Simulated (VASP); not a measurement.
Here is a VASP 6.6.1 calculation.

File INCAR:

```
PREC = Accurate
ENCUT = 520
EDIFF = 1E-6
ISMEAR = 1
SIGMA = 0.1
LREAL = False
LASPH = True
NELM = 60
ALGO = Fast
ISIF = 2
LWAVE = False
LCHARG = True
LDIPOL = True
IDIPOL = 3
DIPOL = 0.5 0.5 0.500
GGA = PE
LVHAR = True
LVACPOTAV = True
KPAR = 2
```

KPOINTS

```
regular mesh
0
Gamma
  12 12 1
```

Contents of POSCAR:

```
NbN                                     
1.0
    3.1041988000      0.0000000000      0.0000000000
    0.0000000000      3.1041988000      0.0000000000
    0.0000000000      0.0000000000     20.5850000000
  Nb              N             
     4     4
Direct
     0.0000000000000000    0.0000000000000000    0.3452137640678675
     0.5000000000000000    0.5000000000000000    0.4401927269761241
     0.0000000000000000    0.0000000000000000    0.5598072730238758
     0.5000000000000000    0.5000000000000000    0.6547862359321323
     0.5000000000000000    0.5000000000000000    0.3290347967488724
     0.0000000000000000    0.0000000000000000    0.4484275542580744
     0.5000000000000000    0.5000000000000000    0.5515724457419254
     0.0000000000000000    0.0000000000000000    0.6709652032511275
```

Potentials or basis: VASP PAW PBE potentials, release 64 (Nb_sv, N).

Command:

```bash
$ cat potpaw_PBE.64/Nb_sv/POTCAR potpaw_PBE.64/N/POTCAR > POTCAR
$ mpirun -np 2 vasp_std > vasp.out
```

Task: What does it give for the work function of the upper face?

Result: 3.21 eV.

Task: Estimate the work function of the lower face.

Result: 3.21 eV.

Task: Estimate the largest force.

Result: 0.006 eV/Å.

Task: Estimate the band gap on the k mesh.

Result: None (metal or under the smearing width).

Forces in eV/Å, atoms in the order of the input:
```
Nb   0.000  0.000 -0.003
Nb   0.000  0.000  0.001
Nb   0.000  0.000 -0.001
Nb   0.000  0.000  0.003
N    0.000  0.000 -0.006
N    0.000  0.000  0.001
N    0.000  0.000 -0.001
N    0.000  0.000  0.006
```

Time and hardware: the VASP run behind this took 4 min on 2 MPI ranks of Intel Xeon 6975P-C (Granite Rapids). The host was shared, so the time is rough.
